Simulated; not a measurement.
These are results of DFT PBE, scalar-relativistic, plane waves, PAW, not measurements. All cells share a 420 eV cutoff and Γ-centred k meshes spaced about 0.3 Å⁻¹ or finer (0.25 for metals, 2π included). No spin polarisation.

Temperature and zero-point effects are left out.

Two forms of SiGe2 were relaxed alike.

A.

```yaml
crystal:
  lattice:
    - [3.99785, 0.00000, 0.00000]
    - [-1.99893, 3.46224, 0.00000]
    - [0.00000, 0.00000, 9.78686]
  atoms:
    - { symbol: Si, position: [0.00000, 0.00000, 0.12073] }
    - { symbol: Si, position: [0.00000, 0.00000, 0.87927] }
    - { symbol: Ge, position: [0.66667, 0.33333, 0.20187] }
    - { symbol: Ge, position: [0.66667, 0.33333, 0.45633] }
    - { symbol: Ge, position: [0.33333, 0.66667, 0.79813] }
    - { symbol: Ge, position: [0.33333, 0.66667, 0.54367] }
```

B.

```yaml
crystal:
  lattice:
    - [-1.99662, 1.99918, 8.48489]
    - [1.99662, -1.99918, 8.48489]
    - [1.99662, 1.99918, -8.48489]
  atoms:
    - { symbol: Si, position: [0.46096, 0.71096, 0.75000] }
    - { symbol: Si, position: [0.53904, 0.28904, 0.25000] }
    - { symbol: Ge, position: [0.87892, 0.62892, 0.25000] }
    - { symbol: Ge, position: [0.79281, 0.04281, 0.75000] }
    - { symbol: Ge, position: [0.12108, 0.37108, 0.75000] }
    - { symbol: Ge, position: [0.20719, 0.95719, 0.25000] }
```

Task: Which placement of the atoms is lower in energy, and by how much?

Result: They are level within the accuracy (under 1 meV/atom apart). The two share one framework of sites and differ in which element sits where. A has Si and Ge ordered on diamond sites, space group P-3m1 (No. 164), 22.6 Å³/atom and a gap of 0.44 eV on its mesh; B has Si and Ge ordered on diamond sites, space group Imma (No. 74), 22.6 Å³/atom and a gap of 0.41 eV. Counting Ge atoms around Si (those within 1.25 times the shortest such distance or 1.15 times the sum of covalent radii), A has Si 3 and B has Si 2. In A, Si is surrounded by 1 Si at 2.36 Å and 3 Ge at 2.44 Å; around Ge on its first site lie 3 Si at 2.44 Å and 1 Ge at 2.49 Å; Ge on its second site has 4 Ge at 2.46–2.49 Å. In B, Si is surrounded by 2 Si at 2.40 Å and 2 Ge at 2.44 Å; Ge on its first site has 2 Si at 2.44 Å and 2 Ge at 2.47 Å; around Ge on its second site lie 4 Ge at 2.47 Å. Both come from trial cells of a structure search.

Kohn–Sham gaps at this level usually fall short of measured ones. With atoms moved at random, A and B came back.

Of two of the runs behind this (PBE cell relaxation; inputs of 6 atoms), the shorter took 3.6 min of wall time and the longer 11 min, on one thread of Intel Xeon at 2.5 GHz (Skylake/Cascade Lake). Launch command: `dft run input.yaml --threads 1 --pin off --max-ram 2560MiB --backend cpu --events-out ev --progress --plain --runs-dir out`. The hosts were shared with other jobs. The program was a development build.
